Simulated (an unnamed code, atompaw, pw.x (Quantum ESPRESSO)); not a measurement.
**Ta (Z = 73): does the PAW (atompaw) potential hold in the solid?**

| Property | Result |
| --- | --- |
| Element | tantalum |
| Generator | atompaw 4.2.0.5 |
| Type | PAW |
| Functional | PBEsol |
| Relativity | scalar-relativistic |
| Frozen core | [Xe] 4f14 |
| Valence charge | 5 |
| Reference configuration | 5d3 6s2 6p0 |
| Partial waves | 6s (bound): rc 3.00 bohr; 6s channel at 2.9 Ry: rc 2.50 bohr; 6p (bound, empty): rc 3.00 bohr; 6p channel at 3.5 Ry: rc 3.00 bohr; 5d (bound): rc 3.00 bohr; 5d channel at 3.1 Ry: rc 2.95 bohr |
| Local potential | troulliermartins scheme with l = 3 at 0 Ry, radius 2.65 bohr |
| Core correction | smooth core density matched at 1.65 bohr |
| Augmentation charge | gaussian compensation charge, radius 2.50 bohr; PAW radius 3.00 bohr; waves and projectors: custom polynom2 7 10 vanderbiltortho |

Atomic tests: cutoffs needed: 15 Ry and 35 Ry (the cutoffs (Ry, on a coarse ladder) from which the occupation-weighted sum of valence levels, in a spherical-Bessel basis at the reference potential, stays within 10 and 1 mRy of its value at 400 Ry); ghost test: no extra level below or beside the all-electron valence levels (s, p, d, f tested) (spherical-Bessel basis up to 400 Ry, 20 bohr box); lowest eigenvalue of the overlap operator: 0.55 (s channel).

Crystal test: sc Ta in pw.x 7.5, no spin, 12³ k-points, Fermi–Dirac smearing 0.01 Ry, cutoffs 45/450 Ry. The lattice is a test structure that the element need not adopt, and mesh and smearing are coarse.

pw.x input:

```
&control
  calculation='scf', prefix='x', pseudo_dir='./', outdir='./tmp', tstress=.true., disk_io='none'
/
&system
  ibrav=0, nat=1, ntyp=1, ecutwfc=45, ecutrho=450, nbnd=9,
  occupations='smearing', smearing='fd', degauss=0.01
/
&electrons
  conv_thr=1e-09, mixing_beta=0.4, electron_maxstep=70
/
ATOMIC_SPECIES
Ta 1.0 Ta.UPF
CELL_PARAMETERS angstrom
  2.69798661 0.00000000 0.00000000
  0.00000000 2.69798661 0.00000000
  0.00000000 0.00000000 2.69798661
ATOMIC_POSITIONS crystal
Ta 0.0000 0.0000 0.0000
K_POINTS automatic
12 12 12 0 0 0
```

```bash
pw.x < Ta.scf.in > Ta.scf.out
```

Task: How does the run end?

Result: Failed (c_bands: too many bands are not converged). The largest radius (3.00 bohr) exceeds half the bond length (2.55 bohr), so the spheres overlap, which is one possible source of error among others. The logarithmic derivative shows an extra or strongly shifted pseudo pole above the reference energy (s near 0.34 Ry). The log shows:

```
Message from routine setup:
     using ibrav=0 with symmetry is DISCOURAGED, use correct ibrav instead
     lattice parameter (alat)  =       5.0985  a.u.
     unit-cell volume          =     132.5305 (a.u.)^3
     number of electrons       =         5.00
     number of Kohn-Sham states=            9
     kinetic-energy cutoff     =      45.0000  Ry
     charge density cutoff     =     450.0000  Ry
     scf convergence threshold =      1.0E-09
     Exchange-correlation= SLA PW PSX PSC
     number of k points=    84  Fermi-Dirac smearing, width (Ry)=  0.0100
     iteration #  1     ecut=    45.00 Ry     beta= 0.40
     c_bands:  2 eigenvalues not converged
     c_bands:  3 eigenvalues not converged
     c_bands:  2 eigenvalues not converged
     c_bands:  5 eigenvalues not converged
     [... 41 repeated lines left out ...]
     total energy              =    -626.68661417 Ry
     estimated scf accuracy    <       0.00778091 Ry
     iteration #  2     ecut=    45.00 Ry     beta= 0.40
     [... 26 repeated lines left out ...]
     total energy              =    -626.72902304 Ry
     estimated scf accuracy    <       0.00344309 Ry
     iteration #  3     ecut=    45.00 Ry     beta= 0.40
     [... 37 repeated lines left out ...]
     total energy              =    -626.74909841 Ry
     estimated scf accuracy    <       0.00136837 Ry
     iteration #  4     ecut=    45.00 Ry     beta= 0.40
     [... 62 repeated lines left out ...]
     total energy              =    -626.76170425 Ry
     estimated scf accuracy    <       0.00099003 Ry
     iteration #  5     ecut=    45.00 Ry     beta= 0.40
     [... 56 repeated lines left out ...]
     total energy              =    -626.76957227 Ry
     estimated scf accuracy    <       0.00006219 Ry
     iteration #  6     ecut=    45.00 Ry     beta= 0.40
     [... 4 repeated lines left out ...]
     Error in routine c_bands (1):
     too many bands are not converged
```
